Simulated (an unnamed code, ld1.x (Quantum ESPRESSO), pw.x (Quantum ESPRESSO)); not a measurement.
## Equation-of-state test of one TM potential (hafnium (Hf))

ld1.x (Quantum ESPRESSO) 7.5 input, shortened:

```
&input
   title='Hf', zed=72., rel=1, dft='PBE', iswitch=3,
   config='[Xe] 4f14 5d2 6s1 6p1'
 /
 &inputp
   pseudotype=2, tm=.true., lloc=0,
   nlcc=.false.
 /
3
6P  2  1   1.00   0.00  4.20  4.20  0.0
5D  3  2   2.00   0.00  1.95  1.95  0.0
6S  1  0   1.00   0.00  3.05  3.05  0.0
 &test
   configts(1)='5d2 6s1 6p1'
 /
```

Atomic tests: cutoffs needed: 25 Ry and 30 Ry (the cutoffs (Ry, on a coarse ladder) from which the occupation-weighted sum of valence levels, in a spherical-Bessel basis at the reference potential, stays within 10 and 1 mRy of its value at 400 Ry); ghost test: no extra level below or beside the all-electron valence levels (p, d, s, f tested) (spherical-Bessel basis up to 400 Ry, 20 bohr box); largest excitation error: +112 meV (all-electron minus pseudo) for 5d2 6s0 6p0, out of 7 test configurations.

Crystal test: sc Hf in pw.x 7.5, no spin, 11³ k-points, Fermi–Dirac smearing 0.01 Ry, cutoffs 40/160 Ry. The reference is all-electron LAPW (unnamed code) with the same functional, mesh and smearing; V0 and B0 come from Birch–Murnaghan fits to the pressures at five volumes. Errors are pseudo minus all-electron; Δ is the rms difference of the E(V) curves that follow from these fits, minima aligned, over ±6 % about the mean V0. Mesh and smearing are coarse, so the numbers serve the comparison and aren't converged zero-temperature values; the lattice is a test structure that the element need not adopt.

All-electron: a0 = 2.920 Å (V0 = 24.89 Å³/atom), B0 = 72.2 GPa.

Question: How far does the potential miss the all-electron equation of state?

Answer: mean pressure error (GPa): +3.16; a0 (Å): 2.963; a0 error (%): +1.48; B0 error (%): -6.7; Δ (meV/atom): 17.0. The largest radius (4.20 bohr) exceeds half the bond length (2.76 bohr), so the spheres overlap, which is one possible source of error among others. This is a poor potential for the solid.

```csv
V (Å³/atom),P all-electron (GPa),P pseudo (GPa)
23.742,3.69,7.11
24.367,1.59,4.88
24.992,-0.29,2.87
25.617,-1.98,1.06
26.242,-3.49,-0.58
```

Question: At the middle volume, how do free energy and pressure move when the wave cutoff is lowered (ecutrho kept at four times it)?

Answer:

```tsv
cutoff (Ry)	shift of F (meV/atom)	shift of P (GPa)
18	+519.4	-11.22
24	+61.4	-2.33
32	+1.4	-0.08
```

The run at the middle volume (56 k-points, 7 iterations) took about 3.6 s on one core of a shared host (Neoverse-V1, 32 threads, 247 GiB, load 50).
